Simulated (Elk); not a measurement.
Turning relativity up and down in Cd (fcc type)

```
Cd
1.0
     0.00000    2.16444    2.16444
     2.16444    0.00000    2.16444
     2.16444    2.16444    0.00000
Cd
1
Direct
  0.00000 0.00000 0.00000
```

The cell is a prototype at a set volume, not relaxed; it needn't be the stable phase.

Level of theory: DFT with LDA, scalar-relativistic, in Elk 11.2.3 (with local patches); a Γ-centred 15×15×15 k mesh, Fermi–Dirac smearing of 0.082 eV, R·Kmax = 7.5, lmax = 8, sphere radii Cd 2.60 bohr, no spin polarisation. all-electron APW+lo with Dirac cores.

Elk's basis wasn't converged run by run.

The speed of light is multiplied by the factor in the first column at a fixed cell: 100 is the non-relativistic limit, and factors under 1 make relativity stronger than in nature. Core levels are depths below the Fermi level (valence top where gapped); d and s states are counted within 12 eV under the Fermi level. The bcc partner has the same volume and radius and a 16×16×16 mesh; energies are extrapolated to zero smearing.

```
c/c0  N(EF), interpolated DOS (states/eV/atom)  Cd 4s (eV)  Cd 3p splitting (eV)  centre of filled d (eV)  filled s in the sphere (e)  E(fcc) − E(bcc) (meV/atom)  sphere electrons − Z, Cd
0.85                                      0.34       106.2                 49.15                    -8.43                        0.69                       -56.9                         ?
   1                                      0.34       102.8                 34.33                    -8.82                           ?                       -62.7                    -1.301
1.15                                      0.34       100.7                 25.42                    -9.06                        0.62                       -65.8                    -1.309
   2                                      0.34        96.7                  8.06                    -9.54                        0.57                       -69.3                    -1.322
 100                                      0.33        94.8                  0.00                    -9.78                        0.55                       -69.7                    -1.328
```

Give the missing entry: row "0.85", column "sphere electrons − Z, Cd".

-1.288.

What belongs in the row "1", column "filled s in the sphere (e)"?

0.65.

How does the Cd 3p splitting scale with c?

From c/c0 = 0.85 to 2 it falls from 49.15 to 8.06 eV, a power of c^-2.11. First-order theory gives c^−2; the excess comes from higher orders in (Z/c)², which pull the p1/2 state in.

Cost: 10 timed runs behind this took 15 to 19 s of wall time each (median 17 s), on one thread of Intel Xeon Platinum 8488C (Sapphire Rapids). Launch command: `OMP_NUM_THREADS=1 elk`. The hosts were shared, so the times are rough.
